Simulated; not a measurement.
# CaGaC₆N₆: from a guess to a relaxed structure

All numbers below come from DFT PBE, scalar-relativistic, plane waves, PAW. Cutoff 420 eV, Gaussian smearing, Γ-centred meshes. Cell and atoms relax first on a coarse mesh and then on a finer one. In between, the cell is made exact in the group found at 0.06 Å. In metals the finer mesh still leaves noise of several meV/atom or more. The steps can't lower the symmetry of their start. No spin polarisation.

The cell of CaGaC₆N₆ is invented: cyanide-bridged rock-salt net of two metals, 0 guest cations a cell (Fm-3m, No. 225). The dimensions are guesses.

```
Ca Ga C N
1.0
     0.00000    5.26100    5.26100
     5.26100    0.00000    5.26100
     5.26100    5.26100    0.00000
Ca Ga C N
1 1 6 6
Direct
  0.00000 0.00000 0.00000
  0.50000 0.50000 0.50000
  0.79985 0.20015 0.20015
  0.20015 0.79985 0.20015
  0.20015 0.20015 0.79985
  0.20015 0.79985 0.79985
  0.79985 0.20015 0.79985
  0.79985 0.79985 0.20015
  0.68865 0.31135 0.31135
  0.31135 0.68865 0.31135
  0.31135 0.31135 0.68865
  0.31135 0.68865 0.68865
  0.68865 0.31135 0.68865
  0.68865 0.68865 0.31135
```

The zero of energy is the elements' standard structures at the same level (N₂ as a molecule); no fitted shifts are applied.

Task: What does it relax into?

Result: The symmetry stays Fm-3m (No. 225). The volume per atom grows by 33.1 %, from 20.8 to 27.7 Å³. The shortest distance stays 1.17 Å (C–N). The energy falls by about 0.34 eV/atom (the start's value is from the coarse mesh). Conventional cell: a = 11.574 Å. Around Ca lie 6 C at 2.59 Å; around Ga lie 6 N at 2.03 Å; C has 1 N at 1.17 Å and 1 Ca at 2.59 Å; around N lie 1 C at 1.17 Å and 1 Ga at 2.03 Å.

Space group Fm-3m (No. 225). a = 11.574 Å, b = 11.574 Å, c = 11.574 Å, α = 90.00°, β = 90.00°, γ = 90.00°
```csv
atom,site,symmetry,x,y,z
Ca,4a,m-3m,0.0000,0.0000,0.0000
Ga,4b,m-3m,0.5000,0.0000,0.0000
C,24e,4m.m,0.2236,0.0000,0.0000
N,24e,4m.m,0.3245,0.0000,0.0000
```

Task: How does it come out in energy, and is it a metal?

Result:

| Item | Value |
| --- | --- |
| Energy over the elements | +0.46 eV/atom |
| Gap on the 6×6×6 mesh of the 14-atom cell | 0 eV (a metal) |

The separate elements lie lower, so it is unstable against them.

The last run used Gaussian smearing of 0.10 eV. An odd number of electrons in the primitive cell allows no gap without spin; a larger cell or a magnetic state could open one. The cell is a metal run without spin, though a test with spin on the coarse mesh kept 1.0 μB a cell, so a magnetic state probably lies lower. The reference form of C is held partly by dispersion forces, which this level lacks. Symmetry constrained the relaxation, so the result can be a saddle point.

Wall time of the runs with 14 atoms in the input, where recorded: PBE single point (3 runs), 3.6 to 16 s each; PBE cell relaxation (2 runs), 18 to 42 s each. They ran on one thread of AMD EPYC 9R45 (Zen 5). Launch command: `dft run input.yaml --threads 1 --pin off --max-ram 2560MiB --backend cpu --events-out ev --progress --plain --runs-dir out`. Each time covers all that its run computed. The hosts were shared, and the program was a development build.
